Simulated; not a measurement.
Theory: DFT PBE, scalar-relativistic, plane waves, PAW. Settings: cutoff 420 eV, Γ-centred meshes spaced at most about 0.3 Å⁻¹, and about 0.25 Å⁻¹ or finer for metals (2π included), Gaussian smearing. No spin polarisation in the final relaxations.

These are static total energies at zero pressure. All come from trial cells, and lower structures may exist.

Question: Which of these relaxed structures of CaHfO is the lowest in energy?
A.

```xyz
3
Lattice="3.5675 0.0000 0.0000 0.0000 3.5675 0.0000 0.0000 0.0000 4.2556" Properties=species:S:1:pos:R:3 pbc="T T T"
Ca    0.0000    0.0000    0.0000
Hf    1.7838    1.7838    2.1278
O     1.7838    1.7838    0.0000
```

B.

```xyz
6
Lattice="3.7046 0.0000 0.0000 0.0000 3.7046 0.0000 0.0000 0.0000 9.0728" Properties=species:S:1:pos:R:3 pbc="T T T"
Ca    1.8523    0.0000    3.3904
Ca    0.0000    1.8523    5.6824
Hf    0.0000    0.0000    0.0000
Hf    1.8523    1.8523    0.0000
O     1.8523    0.0000    5.6213
O     0.0000    1.8523    3.4515
```

C.

```xyz
6
Lattice="3.6271 0.0000 0.0000 0.0000 3.6271 0.0000 0.0000 0.0000 10.9230" Properties=species:S:1:pos:R:3 pbc="T T T"
Ca    0.0000    1.8135    7.1052
Ca    1.8135    0.0000    3.8179
Hf    0.0000    1.8135    1.1433
Hf    1.8135    0.0000    9.7798
O     0.0000    0.0000    0.0000
O     1.8135    1.8135    0.0000
```

D.

```xyz
6
Lattice="3.5877 0.0000 0.0000 -1.7938 3.1070 0.0000 0.0000 0.0000 12.4948" Properties=species:S:1:pos:R:3 pbc="T T T"
Ca    0.0000    0.0000    6.2474
Ca    0.0000    0.0000    0.0000
Hf    0.0000    2.0713    3.1237
Hf    1.7938    1.0357    9.3711
O     0.0000    2.0713    9.3711
O     1.7938    1.0357    3.1237
```

Answer: A. It has space group P4/mmm (No. 123); the next, C, with space group P4/nmm (No. 129), lies 169 meV/atom higher. Counting O atoms around Ca and Hf (those within 1.25 times the shortest such distance or 1.15 times the sum of covalent radii, 1.27 where that leaves under three; the shortest distance is added where it exceeds 1.18 times the sum of covalent radii), the lowest has Ca 4, Hf 2 and the next has Ca 4 from 4.2 Å, Hf 4.

These runs have no spin–orbit coupling, which can matter for Hf. Cells relaxed within their symmetry can be saddle points. Some structure types and database cells were kept out of the candidates from the start, so a known form may be missing.

Timing: 4 of the runs behind this (PBE cell relaxation; inputs of 3 to 6 atoms) took 89 s to 3.4 min of wall time each, on one thread of Arm Neoverse V2. Launch command: `dft run input.yaml --threads 1 --pin off --max-ram 2560MiB --backend cpu --events-out ev --progress --plain --runs-dir out`. The hosts were shared, and the program was a development build.
